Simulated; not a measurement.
Relaxing P2Pt

Computed with DFT PBE, scalar-relativistic, plane waves, PAW. Cutoff 420 eV, Γ-centred k mesh, Gaussian smearing, no spin polarisation in the final step.

The start puts P2Pt on the ThSi2 structure type (I4_1/amd, No. 141), with Pt in place of Th, P in place of Si, at a guessed volume.

```
P Pt
1.0
    -1.89310    1.89310    6.58226
     1.89310   -1.89310    6.58226
     1.89310    1.89310   -6.58226
P Pt
4 2
Direct
  0.41650 0.41650 0.00000
  0.16650 0.66650 0.50000
  0.33350 0.83350 0.50000
  0.58350 0.58350 0.00000
  0.00000 0.00000 0.00000
  0.75000 0.25000 0.50000
```

Cell and atoms relax at zero pressure; the relaxation can't lower the symmetry of the start.

Formation energies are uncorrected and refer to the elements' standard structures at the same level.

Question: What does it relax into?

Answer: It keeps I4_1/amd (No. 141), but not the shape of the type it started on. Conventional cell: a = 3.121 Å, c = 18.952 Å. Around P lie 2 P at 2.36 Å and 4 Pt at 2.66 Å (next P at 2.96 Å); Pt has 8 P at 2.66 Å.

Space group I4_1/amd:1 (No. 141). a = 3.121 Å, b = 3.121 Å, c = 18.952 Å, α = 90.00°, β = 90.00°, γ = 90.00°
```
atom site symmetry x y z
   P    8e      2mm.  0.0000  0.0000  0.4218
  Pt    4a      -4m2  0.0000  0.0000  0.0000
```

Question: What are its volume, energy, density and gap?

Answer: The volume per atom is 15.39 Å³. The density is 9.25 g/cm³, the energy over the elements is 0.20 eV/atom and the gap on the 14×14×14 mesh is 0 eV (a metal).

The final run used a 14×14×14 mesh on its 6-atom cell and 0.10 eV smearing. For metals, differences of a few meV/atom aren't resolved. Spin–orbit coupling is left out. A structure relaxed within its symmetry needn't be a true minimum. The steps took of the order of 8 core-minutes in all.

Hardware for the timed run behind this: one thread of Intel Xeon 6975P-C (Granite Rapids). The host was shared, and the program was a development build.
